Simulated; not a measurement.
Structure: a 12-atom cell of Ti3SiO8 built on polar orthorhombic HfO2 (relaxed group P2), at its r2SCAN minimum. It is monoclinic, P2 (No. 3); a = 4.440 Å, b = 5.359 Å, c = 4.803 Å, β = 91.0° in the conventional setting, 9.52 Å³ an atom. Si is surrounded by 6 O at 1.78–1.86 Å; Ti is surrounded by 6 O at 1.86–2.06 Å; Ti is surrounded by 6 O at 1.90–2.03 Å and 2 Ti at 3.03 Å; Ti is surrounded by 6 O at 1.87–2.05 Å and 2 Ti at 3.03 Å; O is surrounded by 1 Si at 1.86 Å and 2 Ti at 1.95–1.97 Å; O is surrounded by 1 Si at 1.78 Å and 2 Ti at 1.87–2.06 Å; O is surrounded by 3 Ti at 1.86–2.05 Å; O is surrounded by 1 Si at 1.78 Å and 2 Ti at 1.99–2.03 Å.

```cif
data_structure
_symmetry_space_group_name_H-M 'P2'
_symmetry_Int_Tables_number 3
_cell_length_a 4.4400
_cell_length_b 5.3585
_cell_length_c 4.8029
_cell_angle_alpha 90.000
_cell_angle_beta 91.026
_cell_angle_gamma 90.000
_cell_volume 114.25
loop_
_atom_site_label
_atom_site_type_symbol
_atom_site_symmetry_multiplicity
_atom_site_Wyckoff_symbol
_atom_site_fract_x
_atom_site_fract_y
_atom_site_fract_z
_atom_site_occupancy
Si1 Si 1 c 0.50000 0.09303 0.00000 1
Ti1 Ti 1 d 0.50000 0.41734 0.50000 1
Ti2 Ti 1 a 0.00000 0.59192 0.00000 1
Ti3 Ti 1 b 0.00000 0.93642 0.50000 1
O1 O 2 e 0.72356 0.34810 0.16363 1
O2 O 2 e 0.71759 0.12388 0.69489 1
O3 O 2 e 0.22058 0.63359 0.33836 1
O4 O 2 e 0.24930 0.87507 0.84162 1
```

4 runs of the program on this cell differ in the functional (and in the settings that go with it). Levels are in eV from each run's valence top; v1 is the last filled band, c1 the first empty one.

Run A, mean stress +6.2 GPa (compression positive):
```tsv
point	v5	v3	v1	c1	c2	c3
Γ	-0.89	-0.57	0.00	2.44	2.55	2.72
Z	-1.30	-1.17	-0.17	2.43	2.75	2.89
D	-1.65	-0.87	-0.48	2.47	2.54	2.80
B	-0.95	-0.58	-0.40	2.20	2.54	2.85
A	-1.24	-0.83	-0.31	2.69	2.71	2.78
E	-1.28	-1.06	-0.77	2.55	2.67	2.83
```

Run B, mean stress -2.8 GPa (compression positive):
```tsv
point	v5	v3	v1	c1	c2	c3
Γ	-0.94	-0.55	0.00	4.04	4.16	4.33
Z	-1.39	-1.22	-0.17	4.03	4.36	4.52
D	-1.74	-0.89	-0.51	4.04	4.16	4.47
B	-0.97	-0.58	-0.41	3.75	4.15	4.50
A	-1.30	-0.88	-0.32	4.30	4.33	4.42
E	-1.34	-1.12	-0.84	4.13	4.31	4.45
```

Run C, mean stress -2.9 GPa (compression positive):
```tsv
point	v5	v3	v1	c1	c2	c3
Γ	-0.94	-0.55	0.00	4.80	4.92	5.09
Z	-1.40	-1.22	-0.16	4.79	5.12	5.28
D	-1.74	-0.90	-0.52	4.81	4.92	5.24
B	-0.98	-0.58	-0.41	4.51	4.92	5.27
A	-1.31	-0.89	-0.32	5.07	5.10	5.19
E	-1.35	-1.12	-0.84	4.89	5.07	5.22
```

Run D, mean stress 0.0 GPa (compression positive):
```tsv
point	v5	v3	v1	c1	c2	c3
Γ	-0.91	-0.57	0.00	2.81	2.91	3.07
Z	-1.33	-1.19	-0.18	2.80	3.11	3.24
D	-1.69	-0.87	-0.48	2.83	2.90	3.17
B	-0.96	-0.57	-0.39	2.57	2.91	3.21
A	-1.25	-0.85	-0.32	3.05	3.07	3.14
E	-1.29	-1.08	-0.79	2.92	3.03	3.19
```

Problem. Match the runs to PBE, r2SCAN, HSE06, PBE0.

Solution. A is PBE, B is HSE06, C is PBE0, D is r2SCAN. In order of the gap: PBE 2.20, r2SCAN 2.57, HSE06 3.75, PBE0 4.51 eV. The stress vanishes for r2SCAN, which relaxed the cell.

These are computed values for a spin-unpolarised cell that may be hypothetical; none is a measurement.

The stress of a hybrid is loosely converged in these runs.

The meshes of the hybrids are coarse, so their gaps aren't converged to the digits shown.

Wall time of the runs with 12 atoms in the input: r2SCAN single point, 9.1 s; PBE band structure, 16 s; PBE0 single point, 85 s; r2SCAN relaxation, 89 s; HSE06 single point, 1.7 min; PBE relaxation, 2.6 min. They ran on one NVIDIA H100 GPU, with 2 threads of AMD EPYC 7R13 (Zen 3). The times give a sense of scale, and aren't a controlled comparison. The hosts were shared with other jobs. The program was a development build.
